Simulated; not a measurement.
A plane-wave DFT run (scalar-relativistic PAW potentials unless the input names others): input and command.

```yaml
crystal:
  lattice:
    - [3.1451685375, 0.0, 0.0]
    - [-1.5725842687, 4.4247551565, 0.0]
    - [0.0, 0.0, 24.3017225128]
  atoms:
    - { symbol: B, position: [0.4078917284, 0.8157834567, 0.3086200987] }
    - { symbol: Hf, position: [0.689470074, 0.378940148, 0.3233416296] }
    - { symbol: B, position: [0.9710484197, 0.9420968394, 0.3380631604] }
    - { symbol: B, position: [0.0973618024, 0.1947236047, 0.3969492839] }
    - { symbol: Hf, position: [0.378940148, 0.7578802961, 0.4116708148] }
    - { symbol: B, position: [0.6605184937, 0.3210369874, 0.4263923456] }
    - { symbol: B, position: [0.7868318764, 0.5736637528, 0.4852784691] }
    - { symbol: Hf, position: [0.0684102221, 0.1368204441, 0.5] }
    - { symbol: B, position: [0.3499885677, 0.6999771355, 0.5147215309] }
    - { symbol: B, position: [0.4763019504, 0.9526039008, 0.5736076544] }
    - { symbol: Hf, position: [0.7578802961, 0.5157605922, 0.5883291852] }
    - { symbol: B, position: [0.0394586418, 0.0789172835, 0.6030507161] }
    - { symbol: B, position: [0.1657720244, 0.3315440489, 0.6619368396] }
    - { symbol: Hf, position: [0.4473503701, 0.8947007402, 0.6766583704] }
    - { symbol: B, position: [0.7289287158, 0.4578574316, 0.6913799013] }
basis:
  ecutwfc: 420
kpoints:
  mp_grid: { grid: [12, 8, 1] }
hamiltonian:
  xc: scan0x
scf:
  occupations: { method: gaussian, width: 0.1 }
  max_iter: 80
output:
  forces: true
  eigenvalues: true
efield:
  axis: 3
  dipole_correction: true
  ramp_width: 0.04
```

```bash
dft run input.yaml --threads 4 --pin off --max-ram 10240MiB --backend cpu --events-out ev --progress --plain --runs-dir out
```

Problem. What will the program do with this input?

Solution. It refuses it, because of an unknown functional (hamiltonian.xc: "pbe" → "scan0x").

Abridged log:
```
Error: YAML parse error: error: line 27 column 7: hamiltonian.xc: unknown variant `scan0x`, expected one of `lda`, `lda-pw`, `pw92`, `pbe`, `pbesol`, `rpbe`, `revpbe`, `blyp`, `pbe0`, `revpbe0`, `b3lyp`, `b3lyp5`, `hse06`, `wpbeh`, `hiss`, `lc_wpbe`, `cam_b3lyp`, `hf`, `r2scan`, `r2scanh`, `r2scan0`, `r2scan50`
  --> <input>:27:7
   |
25 |   mp_grid: { grid: [12, 8, 1] }
26 | hamiltonian:
27 |   xc: scan0x
   |       ^ hamiltonian.xc: unknown variant `scan0x`, expected one of `lda`, `lda-pw`, `pw92`, `pbe`, `pbesol`, `rpbe`, `revpbe`, `blyp`, `pbe0`, `revpbe0`, `b3lyp`, `b3lyp5`, `hse06`, `wpbeh`, `hiss`, `lc_wpbe`, `cam_b3lyp`, `hf`, `r2scan`, `r2scanh`, `r2scan0`, `r2scan50`
28 | scf:
29 |   occupations: { method: gaussian, width: 0.1 }
   |
```

A reference run of the same geometry without this change converged with largest force 1.438 eV/Å, no gap on the mesh.
